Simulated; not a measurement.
The calculation used DFT PBE, scalar-relativistic, plane waves, PAW. All cells share a 420 eV cutoff and Γ-centred k meshes spaced at most about 0.3 Å⁻¹ (about 0.25 or finer for metals, 2π included). No spin polarisation in the final relaxations.

These are static total energies at zero pressure.

Compare these two cells of Ir5Ru, each relaxed at this level.

A.

```cif
data_structure
_symmetry_space_group_name_H-M 'P4/mmm'
_symmetry_Int_Tables_number 123
_cell_length_a 2.7293
_cell_length_b 2.7293
_cell_length_c 11.5794
_cell_angle_alpha 90.000
_cell_angle_beta 90.000
_cell_angle_gamma 90.000
_cell_volume 86.26
loop_
_atom_site_label
_atom_site_type_symbol
_atom_site_symmetry_multiplicity
_atom_site_Wyckoff_symbol
_atom_site_fract_x
_atom_site_fract_y
_atom_site_fract_z
_atom_site_occupancy
Ru1 Ru 1 b 0.00000 0.00000 0.50000 1
Ir1 Ir 2 g 0.00000 0.00000 0.83341 1
Ir2 Ir 1 c 0.50000 0.50000 0.00000 1
Ir3 Ir 2 h 0.50000 0.50000 0.33628 1
```

B.

```cif
data_structure
_symmetry_space_group_name_H-M 'P-3m1'
_symmetry_Int_Tables_number 164
_cell_length_a 2.7274
_cell_length_b 2.7274
_cell_length_c 13.3892
_cell_angle_alpha 90.000
_cell_angle_beta 90.000
_cell_angle_gamma 120.000
_cell_volume 86.26
loop_
_atom_site_label
_atom_site_type_symbol
_atom_site_symmetry_multiplicity
_atom_site_Wyckoff_symbol
_atom_site_fract_x
_atom_site_fract_y
_atom_site_fract_z
_atom_site_occupancy
Ru1 Ru 1 b 0.00000 0.00000 0.50000 1
Ir1 Ir 2 d 0.33333 0.66667 0.83311 1
Ir2 Ir 2 d 0.66667 0.33333 0.66383 1
Ir3 Ir 1 a 0.00000 0.00000 0.00000 1
```

Question: Which arrangement of the elements on these sites is preferred, and by what margin?

Answer: They are level within the accuracy (2 meV/atom apart, with A the lower in these runs). The two share one framework of sites and differ in which element sits where. A has Ru and Ir ordered on fcc sites, space group P4/mmm (No. 123), 14.4 Å³/atom and no gap on its mesh; B has Ru and Ir ordered on fcc sites, space group P-3m1 (No. 164), 14.4 Å³/atom and no gap. Counting all near atoms (those within 1.25 times the shortest distance at each site), A and B both have Ru 12, Ir 12. Both come from invented guesses.

For metals, differences of a few meV/atom aren't resolved. Spin–orbit coupling, which can matter for Ir, is left out. Cells relaxed within their symmetry can be saddle points.

Run times: of two of the runs behind this (PBE cell relaxation; inputs of 6 atoms), the shorter needed 4.5 min of wall time and the longer 5.3 min, on one thread of Arm Neoverse N1. Launch command: `dft run input.yaml --threads 1 --pin off --max-ram 2560MiB --backend cpu --events-out ev --progress --plain --runs-dir out`. The hosts were shared, so the times are rough. The program was a development build.
